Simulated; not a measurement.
**Charge transition levels of Sb started on a Si site next to H started in the widest void in 4H-SiC (k site)**

Supercell of 97 atoms (a = 9.234 Å, b = 10.663 Å, c = 10.076 Å, α = 90.00°, β = 90.00°, γ = 90.00°), the single k point (¼, ¼, ¼) without its symmetry partners, the program with PAW and plane waves, without spin–orbit coupling. Each charge state was relaxed with PBEsol; other functionals are single points on PBEsol atoms; where several starts ran, each row takes the lowest. The valence top and gap of the host come from its small cell on a dense mesh, with the band extrema sought between the mesh points, lined up by the mean potential. Energies hold the monopole and alignment terms (assumed dielectric constant 9.7) and put the Fermi level at the host's valence top.

PBEsol (host gap 2.12 eV):

```csv
charge,energy less that of q = +1 (eV),moment (μB),nearest atoms to the placed atom or the middle of the vacant sites (Å)
+1,0.000,1.0,"C 2.06, C 2.06, C 2.06, C 2.06"
0,0.388,0 (no spin),"C 2.05, C 2.05, C 2.06, C 2.06"
```

Problem. Where do the PBEsol transition levels lie? A level (q/q′) is [E(q′) − E(q)]/(q − q′).

Solution. Among the charges computed, from the valence top: (+1/0) at 0.39 eV.

r²SCAN (host gap 2.60 eV):

```csv
charge,energy less that of q = +1 (eV),moment (μB),nearest atoms to the placed atom or the middle of the vacant sites (Å)
+1,0.000,1.0,"C 2.06, C 2.06, C 2.06, C 2.06"
0,0.493,0 (no spin),"C 2.05, C 2.05, C 2.06, C 2.06"
```

Problem. Where do the r²SCAN transition levels lie? A level (q/q′) is [E(q′) − E(q)]/(q − q′).

Solution. Among the charges computed, from the valence top: (+1/0) at 0.49 eV.

Each state relaxed from few starts and may have missed a lower structure; the structure can change with the charge, also beyond the atoms listed.

Cost: 18 timed runs behind this (inputs of 2 to 97 atoms) needed 1.5 to 88 s of wall time each (median 3 s), on 2 to 8 threads of Arm Neoverse V2 (where recorded), plus one NVIDIA GB200 or GB300 GPU for 8 of the runs. Among them: PBEsol single point (7 runs, 2 to 96 atoms), 1.5 to 22 s each on 7 to 8 threads, plus one NVIDIA GB300 GPU for 4 of the runs; PBEsol relaxation (97 atoms), 4.7 s on one NVIDIA GB200 GPU, with 8 threads. This isn't a like-for-like benchmark. Some machines were shared, and the program was a development build.
